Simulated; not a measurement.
Computed with DFT PBE, scalar-relativistic, plane waves, PAW. Several structures of Sc₂TaF₃ were relaxed, and the powder pattern of one of them was computed from 10° to 70° in 2θ (λ = 1.5406 Å; lines under 1 % are left out).

Cu Kα1 powder pattern (kinematic, no thermal factors).
2θ (°) (relative intensity): 17.01 (36), 20.11 (93), 26.46 (46), 28.60 (100), 33.46 (86), 34.40 (54), 40.17 (34), 40.89 (66), 44.58 (16), 45.33 (58), 45.97 (24), 49.36 (19), 52.67 (3), 54.47 (54), 56.95 (7), 58.66 (24), 59.20 (21), 61.02 (15), 62.08 (7), 63.19 (5), 65.96 (4), 67.04 (18), 68.75 (5), 69.74 (20)

Task: Which structure gives it?
1.

```cif
data_structure
_symmetry_space_group_name_H-M 'Cmmm'
_symmetry_Int_Tables_number 65
_cell_length_a 4.0919
_cell_length_b 15.2432
_cell_length_c 2.9829
_cell_angle_alpha 90.000
_cell_angle_beta 90.000
_cell_angle_gamma 90.000
_cell_volume 186.05
loop_
_atom_site_label
_atom_site_type_symbol
_atom_site_symmetry_multiplicity
_atom_site_Wyckoff_symbol
_atom_site_fract_x
_atom_site_fract_y
_atom_site_fract_z
_atom_site_occupancy
Sc1 Sc 4 j 0.00000 0.34935 0.50000 1
Ta1 Ta 2 a 0.00000 0.00000 0.00000 1
F1 F 4 j 0.50000 0.28960 0.50000 1
F2 F 2 b 0.50000 0.00000 0.00000 1
```

2.

```cif
data_structure
_symmetry_space_group_name_H-M 'R-3m:H'
_symmetry_Int_Tables_number 166
_cell_length_a 5.1281
_cell_length_b 5.1281
_cell_length_c 13.6685
_cell_angle_alpha 90.000
_cell_angle_beta 90.000
_cell_angle_gamma 120.000
_cell_volume 311.29
loop_
_atom_site_label
_atom_site_type_symbol
_atom_site_symmetry_multiplicity
_atom_site_Wyckoff_symbol
_atom_site_fract_x
_atom_site_fract_y
_atom_site_fract_z
_atom_site_occupancy
Sc1 Sc 6 c 0.00000 0.00000 0.72414 1
Ta1 Ta 3 a 0.00000 0.00000 0.00000 1
F1 F 9 d 0.16667 0.83333 0.83333 1
```

3.

```cif
data_structure
_symmetry_space_group_name_H-M 'P4/mmm'
_symmetry_Int_Tables_number 123
_cell_length_a 4.4109
_cell_length_b 4.4109
_cell_length_c 5.2092
_cell_angle_alpha 90.000
_cell_angle_beta 90.000
_cell_angle_gamma 90.000
_cell_volume 101.35
loop_
_atom_site_label
_atom_site_type_symbol
_atom_site_symmetry_multiplicity
_atom_site_Wyckoff_symbol
_atom_site_fract_x
_atom_site_fract_y
_atom_site_fract_z
_atom_site_occupancy
Sc1 Sc 1 b 0.00000 0.00000 0.50000 1
Sc2 Sc 1 c 0.50000 0.50000 0.00000 1
Ta1 Ta 1 d 0.50000 0.50000 0.50000 1
F1 F 2 f 0.50000 0.00000 0.00000 1
F2 F 1 a 0.00000 0.00000 0.00000 1
```

4.

```cif
data_structure
_symmetry_space_group_name_H-M 'P-3m1'
_symmetry_Int_Tables_number 164
_cell_length_a 5.0889
_cell_length_b 5.0889
_cell_length_c 5.4532
_cell_angle_alpha 90.000
_cell_angle_beta 90.000
_cell_angle_gamma 120.000
_cell_volume 122.30
loop_
_atom_site_label
_atom_site_type_symbol
_atom_site_symmetry_multiplicity
_atom_site_Wyckoff_symbol
_atom_site_fract_x
_atom_site_fract_y
_atom_site_fract_z
_atom_site_occupancy
Sc1 Sc 2 d 0.66667 0.33333 0.24817 1
Ta1 Ta 1 b 0.00000 0.00000 0.50000 1
F1 F 3 e 0.50000 0.00000 0.00000 1
```

Result: 3. Its strongest line, at 2θ = 28.60°, has d = λ/(2 sin θ) = 3.119 Å and is the (1 1 0) reflection of the conventional P4/mmm cell with a = 4.411 Å, c = 5.209 Å. The others have their strongest lines at 11.6° (1); 21.0° (2); 26.0° (4).

The cells needn't be stable.
